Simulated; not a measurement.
**LaTl3 (AuCu3 type): zero-pressure volume and bulk modulus with RPBE**

One table from this session's results is given with a row withheld; the runs are named, their logs left out.

Method: DFT RPBE, scalar-relativistic, plane waves, PAW.

1 further run of the same task is left out (it didn't finish).

## The system as given

It takes space group Pm-3m (No. 221, cubic). The conventional cell has a = 4.799 Å, b = 4.799 Å, c = 4.799 Å, α = 90.00°, β = 90.00°, γ = 90.00°. La (site symmetry m-3m) has 12 Tl at 3.39 Å as nearest neighbours. Around Tl (site symmetry 4/mmm) lie 4 La at 3.39 Å and 8 Tl at 3.39 Å.

Coordinates:

```cif
data_structure
_symmetry_space_group_name_H-M 'P 1'
_symmetry_Int_Tables_number 1
_cell_length_a 4.7990
_cell_length_b 4.7990
_cell_length_c 4.7990
_cell_angle_alpha 90.000
_cell_angle_beta 90.000
_cell_angle_gamma 90.000
_cell_volume 110.52
loop_
_atom_site_label
_atom_site_type_symbol
_atom_site_fract_x
_atom_site_fract_y
_atom_site_fract_z
_atom_site_occupancy
La1 La 0.00000 0.00000 0.00000 1
Tl1 Tl 0.00000 0.50000 0.50000 1
Tl2 Tl 0.50000 0.50000 0.00000 1
Tl3 Tl 0.50000 0.00000 0.50000 1
```

An earlier run on this cell at PBE gave 3.42 GPa at 27.631 Å³/atom (6×6×6 mesh), metallic. The cell is compressed at this level.

Set-up of the first run:

File input.yaml:

```yaml
crystal:
  lattice:
    - [4.7989986337, 0.0, 0.0]
    - [0.0, 4.7989986337, 0.0]
    - [0.0, 0.0, 4.7989986337]
  atoms:
    - { symbol: La, position: [0.0, 0.0, 0.0] }
    - { symbol: Tl, position: [0.0, 0.5, 0.5] }
    - { symbol: Tl, position: [0.5, 0.5, 0.0] }
    - { symbol: Tl, position: [0.5, 0.0, 0.5] }
basis:
  ecutwfc: 420
  ecutrho_ratio: 4
kpoints:
  mp_grid: { grid: [6, 6, 6] }
hamiltonian:
  xc: rpbe
scf:
  occupations: { method: gaussian, width: 0.05 }
output:
  forces: true
  stress: true
  eigenvalues: true
```

The run is started by

```sh
> dft run input.yaml --threads 4 --pin off --max-ram 6144MiB --backend cpu --events-out ev --progress --plain --runs-dir out
```

Steps of the session up to this table: At the given cell; Stepping to 28.623 Å³/atom; Stepping to 30.731 Å³/atom; Volume × 0.98 of the new zero; Volume × 1.02 of the new zero; Volume × 0.96 of the new zero; Volume × 1.04 of the new zero.

One of the session's tables, all rows but one given; the rest of the session is left out.

It belongs to the step «Energy and pressure against volume». 

| volume (Å³/atom) | energy (meV/atom) | pressure (GPa) |
| --- | --- | --- |
| 29.501 | 6.74 | 1.78 |
| 30.116 | 1.71 | 0.86 |
| 30.731 | 0.00 | 0.05 |
| 31.345 | ? | ? |
| 31.960 | 5.05 | -1.31 |

Q: Estimate the row for volume (Å³/atom) = 31.345 from the others.

Worked estimate for «energy (meV/atom)». A straight line through the neighbours (30.731, 0.00) and (31.960, 5.05) gives 0.00 + (5.05 − 0.00) × (31.345 − 30.731) / (31.960 − 30.731) = 2.52; a parabola fitted to 3 rows on both sides gives 1.11.

**Answer.** energy (meV/atom): 1.23; pressure (GPa): -0.67. In «energy (meV/atom)» the line misses by +1.29 and the parabola by -0.12.

Wall time of the runs with 4 atoms in the input, where recorded: PBE single point, 0.64 s; RPBE single point (7 runs), 0.7 to 0.73 s each. They ran on 4 threads of Intel Xeon 6975P-C (Granite Rapids). The times give a sense of scale, and aren't a controlled comparison. The hosts were shared with other jobs. The program was a development build.
